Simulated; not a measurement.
**NiN2, settings compared**

Launch command:

```bash
dft run input.yaml --threads 1 --pin off --max-ram 2560MiB --backend cpu --events-out ev --progress --plain --runs-dir out
```

input.yaml:

```yaml
crystal:
  lattice:
    - [4.422721, 0.0, 0.0]
    - [0.0, 4.422721, 0.0]
    - [0.0, 0.0, 3.127908]
  atoms:
    - { symbol: "N", position: [0.313, 0.313, 0.0] }
    - { symbol: "N", position: [0.187, 0.813, 0.5] }
    - { symbol: "N", position: [0.687, 0.687, 0.0] }
    - { symbol: "N", position: [0.813, 0.187, 0.5] }
    - { symbol: Ni, position: [0.0, 0.0, 0.0] }
    - { symbol: Ni, position: [0.5, 0.5, 0.5] }
  symmetry: { tolerance: 0.0003 }
kpoints:
  mp_grid: { grid: [4, 4, 6], shift: [0, 0, 0] }
magnetization:
  spin_polarized: false
scf:
  occupations: { method: methfessel_paxton, width: 0.0161 }
hamiltonian:
  pseudopotentials: { kind: paw }
  xc: pbesol
basis:
  ecutwfc: 420
output:
  forces: true
  stress: true
  eigenvalues: true
```

Origin of the cell: a known structure type with other elements, at an estimated volume, so it need not be a known compound.

Output of this run (shortened):

```
SCF iter   1: F=—  HF=-13115.368243 eV  Δρ=1.51e-2  dr2=7.30e-2
SCF iter   2: F=—  HF=-13115.346877 eV  S|Δr|=    0.00e0  Δρ=8.18e-3  dr2=2.94e-2  defer=40
SCF iter   3: F=—  HF=-13115.341221 eV  S|Δr|=    0.00e0  Δρ=1.95e-3  dr2=2.06e-3  defer=40
SCF iter   4: F=—  HF=-13115.340894 eV  S|Δr|=    0.00e0  Δρ=6.71e-4  dr2=2.25e-4  defer=40
SCF iter   5: F=—  HF=-13115.340904 eV  S|Δr|=    0.00e0  Δρ=1.66e-4  dr2=1.83e-5  defer=40
SCF iter   6: F=—  HF=-13115.340916 eV  S|Δr|=    0.00e0  Δρ=7.22e-5  dr2=3.37e-6  defer=40
SCF iter   7: F=—  HF=-13115.340917 eV  S|Δr|=    0.00e0  Δρ=1.27e-5  dr2=8.43e-8
SCF iter   8: F=-13115.340917 eV  HF=-13115.340917 eV  S|Δr|=    0.00e0  Δρ=6.81e-6  dr2=1.61e-8
SCF 1 converged in 8 iterations: F = -13115.340917 eV  dr2 = 1.61e-8
SCF converged after 8 iterations
Stability not checked: this state was not tested for a lower state beside it, because cold or Methfessel-Paxton smearing, or corrected tetrahedra, fill the levels in a way that the test cannot read (fill_not_monotonic; […]
Free energy (F): -13115.340917 eV
Harris-Foulkes:  -13115.340917 eV  (|F-HF|=2.07e-9)
Internal energy: -13115.340689 eV  (E = F + TS)
E sigma→0 (E₀):  -13115.340860 eV
Entropy (-TS):   -0.000228 eV (-0.038 meV/atom)
Fermi energy:    8.971613 eV
--- Per-component energies (eV) ---
  E_band       = -897.550973
  E_kinetic    = 1040.969267
  E_local      = -9719.216748  (includes V_loc(G=0)·N_el)
  E_nonlocal   = 1436.268210
  E_hartree    = 3965.830282
  E_xc         = -396.308582
  E_vxc        = -508.422728  (∫ρ·V_xc dr)
  E_paw        = -3653.387844  (= ΣΔE_a)
  E_vpaw       = -1078.799076  (= ΣTr[D̂ρ^β])
  E_aug_tail   = 0.001284  (compensation charges beyond the density's cutoff)
  E_ewald      = -5790.003530
  E_core_change = 0.506973  (= ΣΔE_core)
  E_smearing   = -0.000228  (= −TS)
  Σ components = -13115.340917   (vs F -13115.340917, Δ=0.00e0)
--- Forces (eV/Å), atoms counted from 1 ---
  atom   1  N     -0.228642    -0.228642     0.000000
  atom   2  N      0.228642    -0.228642     0.000000
  atom   3  N      0.228642     0.228642     0.000000
  atom   4  N     -0.228642     0.228642     0.000000
  atom   5  Ni     0.000000    -0.000000     0.000000
  atom   6  Ni     0.000000    -0.000000     0.000000
  max |Σ_I F_I| component: 8.33e-17 eV/Å
--- Stress (GPa, compression-positive) ---
      -22.150498       0.000000       0.000000
        0.000000     -22.150498       0.000000
        0.000000       0.000000     -34.082677
  P = ⅓ Tr σ = -26.1279 GPa (-261.279 kbar)
```

The same input was run again with these changes:

1. `kpoints.mp_grid.shift` [0, 0, 0] → [0.5, 0.5, 0.5]
2. `scf.mixing.preconditioner` default → ldos; `basis.ecutwfc` 420 → "550 eV"
3. `scf.n_extra_bands` default → 0; `scf.occupations` { method: methfessel_paxton, width: 0.0161 } → { method: fermi_dirac, width: 0.3 }; `scf.max_iter` default → 75

```
 run            end  SCF iterations  P (GPa)  max force component (eV/Å)  gap on mesh (eV)  moment (μB)  ΔE(σ→0) (meV/atom)
base      converged               8   -26.13                       0.229              none            –                   0
   1      converged               8   -26.04                       0.249              none            –                2.57
   2      converged               8   -26.15                       0.228              none            –               -3.96
   3  input refused               0        –                           –                 –            –                   –
```

Energies are compared only where functional, datasets, charge and starting cell are the same.

Caveats of the base run: no spin polarisation, so a magnetic state may lie lower; the given cell is far from equilibrium, with atoms too close or a volume far off; the k mesh is coarse if the cell is a metal.

The base run took 2.2 s on 1 thread of Intel(R) Xeon(R) 6975P-C (Granite Rapids), on a shared host, peak memory 0.44 GiB, from the program's own first density.
